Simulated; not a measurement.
Input

```yaml
crystal:
  lattice:
    - [14.0, 0.0, 0.0]
    - [0.0, 14.4, 0.0]
    - [0.0, 0.0, 14.8]
  atoms:
    - { symbol: P, position: [0.5, 0.5, 0.5], spin: 1.0 }
  symmetry: { detect: false, time_reversal: true }
hamiltonian:
  xc: rpbe
  pseudopotentials:
    kind: paw
    paw:
      P: "pseudopotentials/P.paw"
basis:
  ecutwfc: 420
  fft_grid_basis: typed
kpoints:
  mp_grid: { grid: [1, 1, 1], shift: [0, 0, 0] }
magnetization:
  spin_polarized: true
scf:
  occupations: { method: fermi_dirac, width: 0.01 }
```

Output

```
Engine: dft, aarch64-unknown-linux-gnu
Pseudopotentials: kind: paw
Pseudopotential: P, paw, valence charge 5, recommended cutoff 420 eV (normal) 
Functional definition: RPBE
  parameter kappa = 0.804
  parameter beta = 0.06672455060314922
  exchange = rpbe_x(kappa = kappa, mu = beta*pi^2/3)
  correlation = pbe_c(beta = beta)
Crystal: 1 atoms, lattice volume = 2983.680 Å³
Basis set: ecut = 420 eV, 58327 PW (Γ)
Bands: 7, of which v1, the nominal top of the filled ones, is band 3 counted from 1 (2 counted from 0)
Symmetry: 1 space group operations
k-points: 1
Non-local potential: P, projectors of the file, l = 0: 2, l = 1: 2, l = 2: 2
PAW form: soft (Blöchl's): semilocal exchange-correlation on the pseudo side does not see the compensation charge
PAW frozen core: P, regenerated for the run's functional, and the local potential with it (the file was generated under x = pbe(κ = 0.804, μ = 0.2195149727645171), c = pbe(β = 0.06672455060314922))
PAW one-centre angular grid: P, 110 points (default); XC on 64 Gauss nodes
Initial density: superposition of atomic densities (neutral atoms: chi_scale 0, normalization atom)
Starting moments: Σ|m| = 1 μB on 1 of 1 site
Initial wavefunctions: pseudopotential atomic-orbital guess
Functional: x = rpbe, c = pbe(β = 0.06672455060314922)
iter 1 solved again at ethr=4.31e-5 eV; its pass at ethr=3.10e-3 eV (dr2=2.15e-3 eV) is discarded
SCF iter   1: F=—  HF=-754.947419 eV  |F-HF|=—  |Δ(HF+E_count)|=         —  Δρ=4.01e-3 (↑4.01e-3 ↓3.87e-3)  dr2=2.32e-3  dr2_m=4.25e-1  M=3.000 μB ∫|m|=3.000 μB  β_m=1.00  ethr=4.31e-5  ⟨swp⟩=5.5  Hψ=180  notcnv=0
spin=Collinear: Resta preconditioning applied to the charge; magnetization (m = ρ↑ − ρ↓) channel mixes plain (no charge-response kernel on spin).
SCF iter   2: F=—  HF=-755.832902 eV  |F-HF|=—  |Δ(HF+E_count)|=   8.85e-1  Δρ=3.47e-4 (↑3.47e-4 ↓4.22e-5)  dr2=9.92e-3  dr2_m=7.76e-4  M=3.000 μB ∫|m|=3.000 μB  β_m=1.00  ethr=4.31e-5  ⟨swp⟩=7.0  Hψ=60  notcnv=0
SCF iter   3: F=—  HF=-755.829517 eV  |F-HF|=—  |Δ(HF+E_count)|=   3.39e-3  Δρ=3.51e-4 (↑3.51e-4 ↓1.17e-4)  dr2=1.60e-2  dr2_m=4.16e-4  M=3.000 μB ∫|m|=3.000 μB  β_m=1.00  ethr=4.31e-5  ⟨swp⟩=3.5  Hψ=36  notcnv=0  defer=2
SCF iter   4: F=—  HF=-755.822904 eV  |F-HF|=—  |Δ(HF+E_count)|=   6.61e-3  Δρ=2.30e-4 (↑2.30e-4 ↓3.95e-5)  dr2=5.13e-3  dr2_m=2.55e-4  M=3.000 μB ∫|m|=3.000 μB  β_m=1.00  ethr=4.31e-5  ⟨swp⟩=6.0  Hψ=39  notcnv=0  defer=2
SCF iter   5: F=—  HF=-755.819896 eV  |F-HF|=—  |Δ(HF+E_count)|=   3.01e-3  Δρ=1.08e-4 (↑1.08e-4 ↓9.80e-5)  dr2=2.89e-3  dr2_m=1.24e-5  M=3.000 μB ∫|m|=3.000 μB  β_m=1.00  ethr=4.31e-5  ⟨swp⟩=1.5  Hψ=17  notcnv=0  defer=2
SCF iter   6: F=—  HF=-755.817802 eV  |F-HF|=—  |Δ(HF+E_count)|=   2.09e-3  Δρ=3.22e-5 (↑3.22e-5 ↓2.53e-5)  dr2=3.89e-6  dr2_m=2.19e-5  M=3.000 μB ∫|m|=3.000 μB  β_m=1.00  ethr=4.31e-5  ⟨swp⟩=2.0  Hψ=23  notcnv=0  defer=2
SCF iter   7: F=—  HF=-755.817471 eV  |F-HF|=—  |Δ(HF+E_count)|=   3.31e-4  Δρ=1.76e-5 (↑1.76e-5 ↓4.02e-6)  dr2=3.09e-5  dr2_m=1.44e-6  M=3.000 μB ∫|m|=3.000 μB  β_m=1.00  ethr=7.77e-8  ⟨swp⟩=4.0  Hψ=47  notcnv=0  defer=2
SCF iter   8: F=—  HF=-755.817257 eV  |F-HF|=—  |Δ(HF+E_count)|=   2.13e-4  Δρ=4.89e-6 (↑4.89e-6 ↓3.60e-6)  dr2=4.68e-6  dr2_m=5.97e-8  M=3.000 μB ∫|m|=3.000 μB  β_m=0.30  ethr=7.77e-8  ⟨swp⟩=2.5  Hψ=18  notcnv=0  defer=2
Mixer restart at iter 8: flushing history
spin-set hold released at iteration 8 (site moments contracting): the magnetisation degrees of freedom join the quasi-Newton model from the next iteration; the mixer history was flushed
SCF iter   9: F=—  HF=-755.817156 eV  |F-HF|=—  |Δ(HF+E_count)|=   1.02e-4  Δρ=3.25e-6 (↑2.17e-6 ↓3.25e-6)  dr2=1.42e-6  dr2_m=7.85e-8  M=3.000 μB ∫|m|=3.000 μB  β_m=0.63  ethr=7.77e-8  ⟨swp⟩=2.0  Hψ=17  notcnv=0  defer=2
SCF iter  10: F=—  HF=-755.817062 eV  |F-HF|=—  |Δ(HF+E_count)|=   9.40e-5  Δρ=1.45e-6 (↑1.45e-6 ↓1.38e-6)  dr2=2.62e-9  dr2_m=5.43e-8  M=3.000 μB ∫|m|=3.000 μB  β_m=0.69  ethr=2.00e-9  ⟨swp⟩=1.5  Hψ=38  notcnv=0
SCF iter  11: F=—  HF=-755.817062 eV  |F-HF|=—  |Δ(HF+E_count)|=   6.27e-8  Δρ=5.50e-7 (↑5.50e-7 ↓4.11e-7)  dr2=1.35e-9  dr2_m=6.24e-9  M=3.000 μB ∫|m|=3.000 μB  β_m=0.85  ethr=5.24e-11  ⟨swp⟩=3.0  Hψ=29  notcnv=0
SCF iter  12: F=-755.817062 eV  HF=-755.817062 eV  |F-HF|=5.82e-11  |Δ(HF+E_count)|=   7.84e-9  Δρ=2.44e-8 (↑2.44e-8 ↓2.03e-8)  dr2=9.86e-11  dr2_m=2.40e-12  M=3.000 μB ∫|m|=3.000 μB  ethr=2.71e-11  ⟨swp⟩=2.5  Hψ=25  notcnv=0
SCF 1 converged in 12 iterations: F = -755.817062 eV  dr2 = 9.86e-11
iteration 12: the least curvature of the free energy that was read at this close is 0.661 (0.976 in the run's own bands): not negative
SCF converged after 12 iterations
Magnetization: 3.0000 μB (4.0000 up, 1.0000 down)
Absolute magnetization: 3.0003 μB (∫|ρ↑−ρ↓|, with the PAW one-centre terms)
Spin contamination: 0.0007 ħ² per cell (⟨S²⟩ above its minimum at these occupations)
Per-site moments (μB) at R_I (Å): [(2.9999930962625925, 5.775)]
Free energy (F): -755.817062 eV
Harris-Foulkes:  -755.817062 eV  (|F-HF|=5.82e-11)
Internal energy: -755.817062 eV  (E = F + TS)
E sigma→0 (E₀):  -755.817062 eV
Fermi energy:    -4.898371 eV
--- Per-component energies (eV) ---
  E_band       = -45.213587
  E_kinetic    = 65.695171
  E_local      = -296.387071  (includes V_loc(G=0)·N_el)
  E_nonlocal   = 33.698461
  E_hartree    = 107.691101
  E_xc         = -58.686944
  E_vxc        = -56.469112  (∫ρ·V_xc dr)
  E_paw        = -572.350588  (= ΣΔE_a)
  E_vpaw       = -7.133100  (= ΣTr[D̂ρ^β])
  E_aug_tail   = 0.000003  (compensation charges beyond the density's cutoff)
  E_ewald      = -35.446645
  E_core_change = -0.030550  (= ΣΔE_core)
  E_smearing   = -0.000000  (= −TS)
  E_closure    = 0.000000  (closes the sum)
  Σ components = -755.817062   (vs F -755.817062, Δ=0.00e0)
--- Band table (eV) ---
  k-point 0 ↑: bands = ["-14.7221", "-6.1986", "-6.1986", "-6.1986", "-0.5569", "0.3348", "0.3757"]
  k-point 0 ↓: bands = ["-11.8956", "-3.5981", "-3.5981", "-3.5981", "-0.0146", "0.6366", "0.7319"]
```

Cost: the run behind this took 16 s of wall time on 2 threads (processor not recorded). The program was a development build.
